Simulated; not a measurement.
GdTl3: what a change of scf.mixing.algorithm, scf.mixing.beta, hamiltonian.xc, basis.ecutwfc does

Computed with a plane-wave PAW code (scalar-relativistic, PAW set soft_2): r2SCAN, collinear spin, 500 eV cutoff, k-mesh 8×8×8. These are the settings of the reference run.

Cell:

```yaml
crystal:
  lattice:
    - [4.74885, 0.00000, 0.00000]
    - [0.00000, 4.74885, 0.00000]
    - [0.00000, 0.00000, 4.74885]
  atoms:
    - { symbol: Gd, position: [0.00000, 0.00000, 0.00000] }
    - { symbol: Tl, position: [0.00000, 0.50000, 0.50000] }
    - { symbol: Tl, position: [0.50000, 0.50000, 0.00000] }
    - { symbol: Tl, position: [0.50000, 0.00000, 0.50000] }
```

The reference run of this cell is solved again as a single point with these keys changed:

| key | reference run | changed run |
| --- | --- | --- |
| scf.mixing.algorithm | not typed | anderson |
| scf.mixing.beta | not typed | 0.1 |
| hamiltonian.xc | r2scan | revpbe |
| basis.ecutwfc | 500 | not typed |

Q: How far do the results move?

A: 

| quantity | reference run | changed run |
| --- | --- | --- |
| pressure (GPa) | 0.0 | 3.3 |
| largest force (eV/Å) | 0.00 | 0.00 |
| gap on the mesh (eV) | 0.00 | 0.00 |
| moment of the cell (μB) | 7.22 | 6.99 |

The Hamiltonian isn't the same, so energies aren't compared. It took 36 iterations.

Caveats: the reference run: Gd without a U keeps its half-filled shell, but its 4f levels lie too near the Fermi level; the reference run: open f or d shells may hold a state above the lowest; a single point, atoms not relaxed again.

Of two timed runs behind this (inputs of 4 atoms), the shorter needed 5.3 s of wall time and the longer 22 s, on 8 threads of AMD EPYC 7R43 (Zen 3). For example: r2SCAN cell relaxation, 22 s. Launch command: `dft run input.yaml --threads 8 --pin off --max-ram 14336MiB --backend cpu --events-out ev --progress --plain --runs-dir out`. The hosts were shared, and the program was a development build.
